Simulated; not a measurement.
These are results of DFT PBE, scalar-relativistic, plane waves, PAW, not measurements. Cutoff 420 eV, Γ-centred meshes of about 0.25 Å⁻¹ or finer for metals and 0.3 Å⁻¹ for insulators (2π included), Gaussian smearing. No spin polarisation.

Temperature and zero-point effects are left out.

Compare these two cells of Li₄ZrN₂, each relaxed at this level.

A.

```
CELL_PARAMETERS angstrom
3.30866 0.00000 0.00000
-1.65433 2.86538 0.00000
0.00000 0.00000 9.04254
ATOMIC_POSITIONS crystal
Li 0.66667 0.33333 0.21975
Li 0.33333 0.66667 0.38710
Li 0.33333 0.66667 0.78025
Li 0.66667 0.33333 0.61290
Zr 0.00000 0.00000 0.00000
N 0.33333 0.66667 0.13758
N 0.66667 0.33333 0.86242
```

B.

```
CELL_PARAMETERS angstrom
1.61780 0.93404 12.09077
-1.61780 0.93404 12.09077
0.00000 -1.86807 12.09077
ATOMIC_POSITIONS crystal
Li 0.39236 0.39236 0.39236
Li 0.60764 0.60764 0.60764
Li 0.13553 0.13553 0.13553
Li 0.86447 0.86447 0.86447
Zr 0.00000 0.00000 0.00000
N 0.70030 0.70030 0.70030
N 0.29970 0.29970 0.29970
```

Task: Which is lower in energy, and by how much?

Result: A is lower, by 10 meV/atom. A has space group P-3m1 (No. 164), 12.2 Å³/atom and no gap on its mesh; B has space group R-3m (No. 166), 15.7 Å³/atom and no gap. Counting Li or Zr atoms around N (for each partner element, those within 1.25 times its shortest distance or 1.15 times the sum of covalent radii, where it is the nearest in units of that sum or under 1.3; a plus sign parts groups by distance over the sum of covalent radii), A has N 7 and B has N 3+3. The denser one is the lower, and pressure would at first widen the difference. In A, around Li on its first site lie 3 N at 2.05 Å, 3 Li at 2.44 Å and 3 Zr at 2.76 Å; around Zr lie 6 N at 2.28 Å, 6 Li at 2.76 Å and 6 Zr at 3.31 Å; N has 3 Li at 2.05 Å, 1 Li at 2.26 Å and 3 Zr at 2.28 Å; 1 more site not described. In B, Li on its first site has 3 N at 2.08 Å, 3 Zr at 2.84 Å, 9 Li at 3.24–3.35 Å and 1 N at 3.36 Å; around Zr lie 6 N at 2.23 Å, 6 Li at 2.84 Å and 6 Zr at 3.24 Å; N has 3 Li at 2.08 Å and 3 Zr at 2.23 Å; 1 more site not described. Both come from trial cells of a structure search.

The k mesh leaves some 4 meV/atom of noise in the energy of each metallic cell. Trial moments fell under 0.15 μB along the way in P-3m1 and R-3m; another start might hold them. With atoms moved at random, A and B came back.

Wall-clock times, where recorded: PBE single point (2 runs, 7 atoms), 2.9 to 7.1 s each on one thread; PBE cell relaxation (2 runs, 7 atoms), 29 to 97 s each on one thread; PBE phonon run, 2.9 min on 3 threads. They ran on AMD EPYC 9R45 (Zen 5). Launch command of the longest: `dft run input.yaml --threads 3 --pin off --max-ram 7680MiB --backend cpu --events-out ev --progress --plain --runs-dir out`. Each time covers all that its run computed. The hosts were shared with other jobs. The program was a development build.
